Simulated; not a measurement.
System: AlPtAu (cadmium iodide prototype, strained and with displaced atoms), 3 atoms in the cell.

Level of theory: PBE with spin–orbit coupling, all-electron LAPW, point nucleus.

k-mesh 3×3×1 Γ-centred; Fermi–Dirac smearing of 0.15 eV.

```xyz
3
Lattice="3.3034 0.0716 -0.0655 -1.5897 3.0411 0.0548 -0.1070 0.0415 5.3635" Properties=species:S:1:pos:R:3:forces:R:3 pbc="T T T" pressure_GPa=15.55
Al    1.0866    0.8496    1.6487   -0.7544   -0.5683   -1.9371
Au    0.9987    2.8234    3.0044    1.2918   -0.3053    3.9326
Pt    2.6487    1.8913    5.6258   -0.5374    0.8736   -1.9955
```

Forces are in eV/Å.

```yaml
Largest_force: 4.151 eV/Å on Au2
```

The k-mesh is coarse, so these values belong to this mesh and can lie far from the converged ones. The elements were drawn onto a prototype; most such cells aren't known phases.
